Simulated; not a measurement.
The calculation used DFT PBE, scalar-relativistic, plane waves, PAW. All cells share a 420 eV cutoff and Γ-centred k meshes spaced at most about 0.3 Å⁻¹ (about 0.25 or finer for metals, 2π included). No spin polarisation.

All energies are static (0 K, no zero-point motion).

Two relaxed structures of Sr₄Yb:

A.

```
CELL_PARAMETERS angstrom
8.08651 0.00000 0.00000
0.00000 8.08651 0.00000
0.00000 0.00000 4.01041
ATOMIC_POSITIONS crystal
Sr 0.62995 0.20641 0.19029
Sr 0.37005 0.79359 0.19029
Sr 0.20641 0.37005 0.80971
Sr 0.79359 0.62995 0.80971
Yb 0.00000 0.00000 0.50000
```

B.

```
CELL_PARAMETERS angstrom
9.60372 0.00000 0.00000
-4.80186 8.31707 0.00000
0.00000 0.00000 7.00367
ATOMIC_POSITIONS crystal
Sr 0.80885 0.61771 0.25000
Sr 0.38229 0.19115 0.25000
Sr 0.80885 0.19115 0.25000
Sr 0.19115 0.38229 0.75000
Sr 0.61771 0.80885 0.75000
Sr 0.19115 0.80885 0.75000
Sr 0.33333 0.66667 0.25000
Sr 0.66667 0.33333 0.75000
Yb 0.00000 0.00000 0.00000
Yb 0.00000 0.00000 0.50000
```

Question: Which form is favoured at zero pressure, and by what margin per atom?

Answer: A is lower, by 11 meV/atom. A has space group P-4 (No. 81), 52.4 Å³/atom and no gap on its mesh; B has space group P6_3/mmc (No. 194), 55.9 Å³/atom and no gap. Counting all near atoms (those within 1.25 times the shortest distance at each site; a plus sign parts nearer from farther groups; a slash parts the counts of unlike sites), A has Sr 9, Yb 4+6 and B has Sr 2+4/6+6, Yb 8. The denser one is the lower, and pressure would at first widen the difference. Even the lower one lies +0.23 eV/atom against the reference forms of the elements (uncorrected), so neither is stable at this level. In A, around Sr lie 1 Yb at 3.64 Å, 5 Sr at 3.94–4.01 Å, 1 Yb at 4.41 Å and 2 Sr at 4.43 Å; around Yb lie 4 Sr at 3.64 Å, 2 Yb at 4.01 Å and 4 Sr at 4.41 Å. In B, Sr on a site of symmetry mm2 has 2 Yb at 3.63 Å, 4 Sr at 4.10–4.23 Å and 6 Sr at 4.73–4.82 Å; Sr on a site of symmetry -6m2 is surrounded by 6 Sr at 4.23 Å and 6 Sr at 4.82 Å; around Yb lie 2 Yb at 3.50 Å and 6 Sr at 3.63 Å. Both come from invented guesses. The lowest form computed isn't among them: it has space group P4/mcc (No. 124), 53.2 Å³/atom and lies 122 meV/atom below the best shown.

The k mesh leaves some 4 meV/atom of noise in the energy of each metallic cell. The 4f shell of Yb is treated without a Hubbard U. Cells relaxed within their symmetry can be saddle points. Some structure types and database cells were kept out of the candidates from the start, so a known form may be missing.
